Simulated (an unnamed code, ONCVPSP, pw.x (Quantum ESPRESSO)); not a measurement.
# pw.x on bcc W: one setting changed

Potential: optimised norm-conserving Vanderbilt (ONCV), ONCVPSP 4.0.1.1 (patched build), LDA (Perdew-Wang 92); core [Kr] 4d10 4f14, reference 5s2 5p6 5d4 6s2; waves: 5s+6s: rc 2.56 bohr, ncon 4, nbas 7, qcut 7.1 1/bohr, 2 projectors; 5p: rc 2.04 bohr, ncon 3, nbas 7, qcut 9.7 1/bohr, 3 projectors, debl 0.3 Ha; 5d: rc 2.82 bohr, ncon 5, nbas 10, qcut 8 1/bohr, 2 projectors, debl 0.5 Ha; local part: polynomial inside 1.84 bohr (lpopt 3, dvloc0 0 Ha); core correction: Teter function fitted to the true core (icmod 2), fcfact 0.6. In the p channel the program set the typed energies aside and used -1.594, 0.250, 0.550 Ha.

The reference run (k-mesh 15³, cutoffs 60/240 Ry, Fermi–Dirac 0.01 Ry, mixing_beta 0.4, conv_thr 1e-9, no spin) gives -3.94 GPa at 15.430 Å³/atom, where all-electron LAPW gives -0.34 GPa. This run, with its own iteration cap, changes smearing to box, a wrong or extreme entry chosen on purpose.

```
&control
  calculation='scf', prefix='x', pseudo_dir='./', outdir='./tmp', tstress=.true., disk_io='none'
/
&system
  ibrav=0, nat=1, ntyp=1, ecutwfc=60, ecutrho=240, nbnd=15,
  occupations='smearing', smearing='box', degauss=0.01
/
&electrons
  conv_thr=1e-09, mixing_beta=0.4, electron_maxstep=70
/
ATOMIC_SPECIES
W 1.0 W.UPF
CELL_PARAMETERS angstrom
  -1.56832228 1.56832228 1.56832228
  1.56832228 -1.56832228 1.56832228
  1.56832228 1.56832228 -1.56832228
ATOMIC_POSITIONS crystal
W 0.0000 0.0000 0.0000
K_POINTS automatic
15 15 15 0 0 0
```

```bash
pw.x < W.scf.in > W.scf.out
```

Problem. How does the run end?

Solution. It stops with "set_occupations: smearing box unknown".

```
Error in routine  set_occupations (1):
      smearing box unknown
```

The run took about 0.5 s on one core of a shared host (Intel(R) Xeon(R) 6975P-C, 192 threads, 378 GiB, load 15).

Quantum ESPRESSO was version 7.5.
